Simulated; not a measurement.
Theory: DFT PBE, scalar-relativistic, plane waves, PAW, and for the lanthanide a 4f-in-core norm-conserving potential. Cutoff 770 eV, Γ-centred meshes of about 0.25 Å⁻¹ or finer for metals and 0.3 Å⁻¹ for insulators (2π included), Gaussian smearing. No spin polarisation.

These are static total energies at zero pressure.

Two relaxed structures of Er₄Br:

A. Space group I4/mmm (No. 139), tetragonal, a = 5.613 Å, c = 9.371 Å. Er on a site of symmetry mmm has 2 Br at 2.81 Å, 4 Er at 3.40 Å and 8 Er at 3.94–3.97 Å; Er on a site of symmetry 4mm has 1 Br at 2.77 Å, 4 Er at 3.40 Å and 9 Er at 3.84–4.06 Å; around Br lie 6 Er at 2.77–2.81 Å.

B. Space group I4/m (No. 87), tetragonal, a = 7.379 Å, c = 5.611 Å. Around Er lie 1 Br at 2.92 Å, 1 Er at 3.14 Å, 6 Er at 3.50–3.58 Å, 2 Er at 3.81 Å, 2 Br at 3.89 Å and 2 Er at 4.13 Å; around Br lie 4 Er at 2.92 Å.

**Question.** Which would you expect to be lower, and how large is the difference?

**Answer.** A is lower, by 95 meV/atom. A has space group I4/mmm (No. 139), 29.5 Å³/atom and no gap on its mesh; B has space group I4/m (No. 87), 30.5 Å³/atom and no gap. Counting Er atoms around Br (those within 1.25 times the shortest such distance or 1.15 times the sum of covalent radii, 1.27 where that leaves under three), A has Br 6 and B has Br 4. The denser one is the lower, and pressure would at first widen the difference. Both come from trial cells of a structure search, whose lowest cell (Cmmm, 29.9 Å³/atom) lies 68 meV/atom below the lower of the two.

Cells relaxed within their symmetry can be saddle points. Some types were kept out of the candidates beforehand, so the set may lack a known form.

The lanthanide is trivalent by construction, without f bands, f moments or other valences.

Time and hardware: 3 of the runs behind this (PBE cell relaxation; inputs of 5 atoms) took 5.2 to 5.8 min of wall time each, on one thread of Intel Xeon Platinum 8259CL (Skylake/Cascade Lake). Launch command: `dft run input.yaml --threads 1 --pin off --max-ram 2816MiB --backend cpu --events-out ev --progress --plain --runs-dir out`. The hosts were shared, so the times are rough. The program was a development build.
